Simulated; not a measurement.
The numbers come from plane-wave PAW DFT: PBE, spin-orbit coupling, 420 eV, 3×3×3 (shifted by 0.5, 0.5, 0.5 steps) k points, fermi-dirac occupations (width 0.1 eV). Nothing was relaxed.

Computed maps in the lattice plane spanned by a (left to right, 6.86 Å, 21 points from zero) and c (bottom to top, 7.98 Å, 24 points from zero), 76° apart, at height 0.000 along b. The fields are smooth PAW ones with compensation charges, not the true ones near nuclei.

Valence density. Digits on a logarithmic scale: 0 up to 0.03 e/Å³, each further digit a factor of 1.6, 9 from 1.3 e/Å³ up:
```
999743332112356666699
999643211002467876669
777654310001357887655
456776531000356776543
467898753000135665433
468999974200013444322
358977985300001222111
247998986310000000000
135799975310000000000
013577764200000000000
001345442100000000000
000012221000012221000
000000000000124454310
000000000000246777531
100000000001357999753
200000000001368989974
311122210000358977985
422344431000247999986
433456653100035789876
434567765300013567765
755678875310001345677
996667876420011234699
999666665321123334799
999755554311345555799
```

Question: The cell is ZrTe4Cl6. Which atoms lie within 0.2 Å of this plane, and where (fractions of a and c)?

Answer: Zr at (0.00, 0.00), Cl at (0.22, 0.70), Cl at (0.78, 0.30). The whole cell:
```yaml
crystal:
  lattice:
    - [6.86047, 0.00000, 0.00000]
    - [0.63423, 6.88905, 0.00000]
    - [1.96927, 2.03650, 7.45834]
  atoms:
    - { symbol: Cl, position: [0.12270, 0.64770, 0.10840] }
    - { symbol: Cl, position: [0.87730, 0.35230, 0.89160] }
    - { symbol: Zr, position: [0.00000, 0.00000, 0.00000] }
    - { symbol: Cl, position: [0.21570, 0.02290, 0.69540] }
    - { symbol: Cl, position: [0.78430, 0.97710, 0.30460] }
    - { symbol: Cl, position: [0.27000, 0.12700, 0.08840] }
    - { symbol: Cl, position: [0.73000, 0.87300, 0.91160] }
    - { symbol: Te, position: [0.50408, 0.42020, 0.28775] }
    - { symbol: Te, position: [0.49592, 0.57980, 0.71225] }
    - { symbol: Te, position: [0.27738, 0.68076, 0.45809] }
    - { symbol: Te, position: [0.72262, 0.31924, 0.54191] }
```

The state carries no moments; the state need not be the lowest.

Origin: a known structure type with other elements, at an estimated volume, so it need not be a known compound.

Time and hardware: the run behind this (11 atoms in its input) needed 69 s (wall time) on 4 threads (processor not recorded). The program was a development build.
